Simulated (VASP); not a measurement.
# HfB₂: restarted molecular dynamics, 2 variants

HfB₂, P6/mmm (no. 191), 12 atoms in the cell. PBE, molecular dynamics; PAW potentials Hf, B (PBE set).

| Restart from | Temperature at the end (K) | The same without a restart (K) | Potential energy at the end (eV/atom) | The same without a restart (eV/atom) | Electronic steps in the first step after the restart |
|---|---|---|---|---|---|
| CONTCAR with velocities, WAVECAR read | 671.0 | 672.0 | -8.61568 | -8.61568 | 4 |
| CONTCAR with velocities, no WAVECAR | 671.0 | 672.0 | -8.61568 | -8.61568 | 17 |

Limits: 60 fs of 12 atoms are too short for converged averages; the cell is only 3.5 Å across, so each atom moves in step with near copies of itself.

## Input of the first row

INCAR.step1:
```
SYSTEM = HfB2
GGA = PE ; PREC = Normal
ENCUT = 320 ; EDIFF = 1E-6
NELMIN = 4 ; NELM = 60
ALGO = Fast ; LREAL = Auto
LASPH = .True. ; ISMEAR = -1
SIGMA = 0.069 ; ISYM = 0
LWAVE = .True. ; LCHARG = .False.
IBRION = 0 ; NSW = 30
POTIM = 1.0 ; TEBEG = 1600
ISIF = 2 ; RANDOM_SEED = 234214 0 0
MDALGO = 4 ; NHC_NCHAINS = 3
NHC_PERIOD = 30 ; KPAR = 2
```

INCAR.step2, as INCAR.step1 but for:
```
- LWAVE = .True.
+ LWAVE = .False.
```

KPOINTS:
```
k-points
0
Monkhorst-Pack
  2 2 4
```

POSCAR.step1:
```
HfB2
1.0
    6.2800000000      0.0000000000      0.0000000000
   -3.1400000000      5.4386395358      0.0000000000
    0.0000000000      0.0000000000      3.4800000000
Hf B
4 8
Direct
    0.0000000000      0.0000000000      0.0000000000
    0.0000000000      0.5000000000      0.0000000000
    0.5000000000      0.0000000000      0.0000000000
    0.5000000000      0.5000000000      0.0000000000
    0.3333333333      0.1666666666      0.5000000000
    0.3333333333      0.6666666666      0.5000000000
    0.8333333333      0.1666666666      0.5000000000
    0.8333333333      0.6666666666      0.5000000000
    0.1666666666      0.3333333334      0.5000000000
    0.1666666666      0.8333333333      0.5000000000
    0.6666666666      0.3333333334      0.5000000000
    0.6666666666      0.8333333333      0.5000000000
```

Commands (each step's output is kept before the next begins):
```
cat potpaw_PBE.64/Hf/POTCAR potpaw_PBE.64/B/POTCAR > POTCAR
cp INCAR.step1 INCAR
cp POSCAR.step1 POSCAR
mpirun -np 2 vasp_std > vasp.out
cp CONTCAR POSCAR
cp INCAR.step2 INCAR
mpirun -np 2 vasp_std > vasp.out
```

Changes of the last row against the first:
```
(step 1)
- LWAVE = True
+ LWAVE = False
```

VASP 6.6.1 took 527 s on 2 cores (Intel Xeon Platinum 8259CL @ 2.50GHz (Skylake/Cascade Lake)), a shared host.
